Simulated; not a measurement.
## Trial structures of Y2CdO4

Y2CdO4 was placed in 8 structures, borrowed from other compounds or built from prototypes, and relaxed with PBEsol and then r2SCAN+rVV10 in a plane-wave code, symmetry kept. Energies are static, from a final single point; gaps are the least over its mesh and special points. No spin polarisation and no zero-point or thermal terms; whether a cell exists isn't addressed.

| start | ends in | volume (Å³/atom) | energy, r2SCAN+rVV10 (meV/atom) | gap, r2SCAN+rVV10 (eV) | shaken (PBEsol) |
| --- | --- | --- | --- | --- | --- |
| Bi2PbSe4 type (No. 166) | R-3m | 14.67 | 79 | 3.00 | falls 120 meV |
| Zr2FeS4 type (No. 8) | C2/m | 15.01 | 0 | 3.54 | returns (7 atoms) |
| K2MgH4 type (No. 139) | I4/mmm | 14.44 | 498 | 0.85 | falls 372 meV |
| K2PdCl4 type (No. 123) | P4/mmm | 13.76 | 616 | metal | falls 435 meV |
| Cu2HgI4 type (No. 111) | P-42m | 17.20 | 311 | 2.88 | falls 124 meV |
| Cu2HgI4 type (No. 121) | I-42m | 19.14 | 312 | 2.84 | returns (7 atoms) |
| Al2ZnS4 type (No. 82) | I-4 | 19.31 | 328 | 2.86 | falls 218 meV |
| Ti2NiS4 type (No. 12) | C2/m | 14.67 | 33 | 3.48 | falls 35 meV |

Energies count from the lowest cell; the last column tells what a randomly displaced small cell does when relaxed without symmetry, which tests only the distortions that fit it.

Of the symmetric cells the lowest is the one started from Zr2FeS4 type (No. 8), which ends in C2/m (No. 12), 33 meV an atom below the next (Ti2NiS4 type (No. 12)). With PBEsol alone and the shaken cells counted, the lowest of the cells computed is the shaken one from Bi2PbSe4 type (No. 166) (R-3m), about 45 meV an atom below the lowest symmetric cell, that from Zr2FeS4 type (No. 8). Other structures, not tried here, could lie lower.

The cells shaken are PBEsol's, whose volumes can differ from those tabled by ten per cent. The falls are PBEsol's, in meV an atom on the shaken cell's own mesh; a cell that falls isn't a minimum, and its place in the table may change once it distorts.

The cells in order of energy (the first three):
- Zr2FeS4 type (No. 8): C2/m, 15.01 Å³ an atom. Y has 6 O at 2.22–2.34 Å; Cd has 6 O at 2.21–2.45 Å; O has 3 Y at 2.29–2.34 Å and 2 Cd at 2.45 Å; O has 1 Cd at 2.21 Å and 3 Y at 2.22–2.27 Å.
- Ti2NiS4 type (No. 12): C2/m, 14.67 Å³ an atom. Around Y lie 6 O at 2.20–2.38 Å; around Cd lie 6 O at 2.23–2.44 Å; around O lie 3 Y at 2.20–2.36 Å and 1 Cd at 2.23 Å; around O lie 3 Y at 2.22–2.38 Å and 2 Cd at 2.44 Å.
- Bi2PbSe4 type (No. 166): R-3m, 14.67 Å³ an atom. Y is surrounded by 6 O at 2.14–2.49 Å; Cd is surrounded by 6 O at 2.39 Å; O is surrounded by 3 Y at 2.14 Å; O is surrounded by 3 Cd at 2.39 Å and 3 Y at 2.49 Å.

The lowest symmetric cell:
```yaml
crystal:
  lattice:
    - [5.43386, -1.70596, 0.31054]
    - [5.43386, 1.70596, 0.31054]
    - [-2.13914, 0.00000, 5.54449]
  atoms:
    - { symbol: Y, position: [0.47665, 0.47665, 0.46261] }
    - { symbol: Y, position: [0.03649, 0.03649, 0.00263] }
    - { symbol: Cd, position: [0.25657, 0.25657, 0.73262] }
    - { symbol: O, position: [0.62429, 0.62429, 0.84430] }
    - { symbol: O, position: [0.09820, 0.09820, 0.39429] }
    - { symbol: O, position: [0.41493, 0.41493, 0.07096] }
    - { symbol: O, position: [0.88885, 0.88885, 0.62095] }
```

The runs are scalar-relativistic, without spin-orbit coupling.

Wall-clock times with 7 atoms in the input: r2SCAN+rVV10 single point (8 runs), 9.2 to 36 s each; r2SCAN+rVV10 relaxation (8 runs), 28 s to 1.9 min each; PBEsol relaxation (16 runs), 8.8 s to 7.3 min each. They ran on 4 threads of various Arm Neoverse and Intel Xeon processors. Launch command: `dft run input.yaml --threads 4 --pin off --max-ram 4608MiB --backend cpu --events-out ev --progress --plain --runs-dir out`. Each time covers all that its run computed. The hosts were shared, so the times are rough. The program was a development build.
